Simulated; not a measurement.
Computed with DFT PBE, scalar-relativistic, plane waves, PAW. All cells share a 420 eV cutoff and Γ-centred k meshes spaced at most about 0.3 Å⁻¹ (about 0.25 or finer for metals, 2π included). No spin polarisation in the final relaxations.

All energies are static (0 K, no zero-point motion).

Two forms of InSb2 were relaxed alike.

A.

Space group P6/mmm (No. 191). a = 5.516 Å, b = 5.516 Å, c = 3.236 Å, α = 90.00°, β = 90.00°, γ = 120.00°
```csv
atom,site,symmetry,x,y,z
In,1a,6/mmm,0.0000,0.0000,0.0000
Sb,2d,-6m2,0.6667,0.3333,0.5000
```

B.

Space group P4/mmm (No. 123). a = 4.414 Å, b = 4.414 Å, c = 4.999 Å, α = 90.00°, β = 90.00°, γ = 90.00°
| atom | site | symmetry | x | y | z |
| --- | --- | --- | --- | --- | --- |
| In | 1a | 4/mmm | 0.0000 | 0.0000 | 0.0000 |
| Sb | 2e | mmm. | 0.5000 | 0.0000 | 0.5000 |

Question: Which is lower in energy, and by how much?

Answer: A is lower, by 45 meV/atom. A has space group P6/mmm (No. 191), 28.4 Å³/atom and no gap on its mesh; B has space group P4/mmm (No. 123), 32.5 Å³/atom and no gap. Counting Sb atoms around In (those within 1.25 times the shortest such distance or 1.15 times the sum of covalent radii; the shortest distance is added where it is long for a bond), A has In 12 from 3.6 Å and B has In 8 from 3.3 Å. The denser one is the lower, and pressure would at first widen the difference. Even the lower one lies +0.09 eV/atom against the reference forms of the elements (uncorrected), so neither is stable at this level. Both come from invented guesses. A third cell relaxed alike, in P4/mmm, lies 20 meV/atom below the lower of the two.

These runs have no spin–orbit coupling, which can matter for Sb. Cells relaxed within their symmetry can be saddle points.

Timing: 3 of the runs behind this (PBE cell relaxation; inputs of 3 atoms) took 86 s to 1.8 min of wall time each, on one thread of Arm Neoverse V2. Launch command: `dft run input.yaml --threads 1 --pin off --max-ram 2560MiB --backend cpu --events-out ev --progress --plain --runs-dir out`. The hosts were shared with other jobs. The program was a development build.
